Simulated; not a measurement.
## zincblende-structured YAs

The computed numbers are results of PBEsol, scalar-relativistic (no spin polarisation) in a plane-wave PAW code at 420 eV, 8×8×8 k-mesh, Gaussian smearing of 0.05 eV. The datasets are the program's generated set soft_2.

```
Y As
1.0
     0.00000    3.19571    3.19571
     3.19571    0.00000    3.19571
     3.19571    3.19571    0.00000
Y As
1 1
Direct
  0.00000 0.00000 0.00000
  0.25000 0.25000 0.25000
```

This is a trial structure; measured cells of the compound in the Crystallography Open Database are in space group Fm-3m (rock salt).

The cell above was scaled in volume, its shape and atoms being fixed by the lattice's symmetry. Energies are counted from the cell above.

The cell is relaxed to zero pressure at this level.

```
V (Å³/atom)  ΔE (meV/atom)  P (GPa)  gap on the mesh (eV)
      31.33            9.1      2.3                  1.44
      31.98            2.2      1.1                  1.46
      32.64            0.0      0.0                  1.48
      33.29            2.1     -1.0                  1.50
      33.94              ?        ?                     ?
```

(1) Fill in the withheld row.

(2) What do the points give for the equilibrium volume, the bulk modulus and its pressure derivative (third-order Birch–Murnaghan)?

Answers:

(1) ΔE (meV/atom): 8.1, P (GPa): -1.9, gap on the mesh (eV): 1.52.

(2) V0 = 32.63 Å³/atom, B0 = 53 GPa, B0′ = 3.8.

B0·V0 = 52.7 GPa × 32.63 Å³ = 10.73 eV/atom sets the scale: near the minimum ΔE ≈ ½ B0 V0 x², with x = V/V0 − 1, and a pressure of 0.5 GPa squeezes the volume by about 1 %. At the ends of the curve: x = −4.0 % predicts 8.6 meV/atom and the run gives 9.1; x = +4.0 % predicts 8.6 meV/atom and the run gives 8.1. The lopsidedness is anharmonic: atoms resist being pushed together more than being pulled apart.

Semilocal functionals underestimate band gaps, commonly by a third or more.

Run times: 5 of the runs behind this (PBEsol single point; inputs of 2 atoms) took 1.4 to 8 s of wall time each (median 1.5 s), on 4 threads (processor not recorded). The program was a development build.
